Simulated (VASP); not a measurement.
Set up this calculation in VASP 6.6.1, as the native input.

| Item | Value |
| --- | --- |
| Task | single point |
| Functional | PBE |
| Potentials or basis | VASP PAW PBE potentials, release 64 (Li_sv, H) |
| Cutoff | 520 eV |
| k mesh | 10 × 10 × 1 |
| Occupations | gaussian, width 0.02 eV |
| Spin | no spin polarisation |
| Dipole correction | yes |
| Further INCAR settings | ALGO = Fast; EDIFF = 1e-07; NBANDS = 9 |

The structure of LiH lies in POSCAR:

```
LiH
1.0
    2.6905426333      0.0000000000      0.0000000000
    0.0000000000      2.6905426333      0.0000000000
    0.0000000000      0.0000000000     23.8000000000
Li H
1 1
Direct
    0.5000000000      0.5000000000      0.2941176471
    0.0000000000      0.0000000000      0.2941176471
```

The cell was built by a generator and needn't be a form met in nature.

These files were run (other wordings do the same):

INCAR

```
SYSTEM = LiH
PREC     = Accurate       ! precision mode
ENCUT    = 520            ! plane-wave cutoff, eV
EDIFF    = 1E-7           ! SCF threshold, eV
ISMEAR   = 0              ! smearing method
SIGMA    = 0.02           ! smearing width, eV
LREAL    = .FALSE.        ! projectors in reciprocal space
LASPH    = .TRUE.         ! aspherical terms in the spheres
NELM     = 80             ! most SCF steps
ALGO     = Fast           ! electronic algorithm
ISIF     = 2              ! what is computed and relaxed
LWAVE    = .FALSE.        ! write WAVECAR
LCHARG   = .TRUE.         ! write CHGCAR
LDIPOL   = .TRUE.       
IDIPOL   = 3            
DIPOL    = 0.5 0.5 0.294
GGA      = PE             ! functional
LELF     = .TRUE.         ! ELF
LVHAR    = .TRUE.       
LVACPOTAV= .TRUE.       
NBANDS   = 9              ! bands
```

KPOINTS

```
regular mesh
0
G
  10 10 1
  0 0 0
```

Potentials or basis: VASP PAW PBE potentials, release 64 (Li_sv, H).

Run with:

```sh
$ cat potpaw_PBE.64/Li_sv/POTCAR potpaw_PBE.64/H/POTCAR > POTCAR
$ mpirun -np 1 vasp_std > vasp.out
```

It gave:

```yaml
Band_gap_on_the_k_mesh: 1.15 eV, indirect (least direct gap 4.94 eV)
Ionisation_potential_of_the_upper_face: 3.18 eV
```

It took 45 s on 1 thread of Intel(R) Xeon(R) Platinum 8488C (Sapphire Rapids) (shared host), peak memory 0.25 GiB.
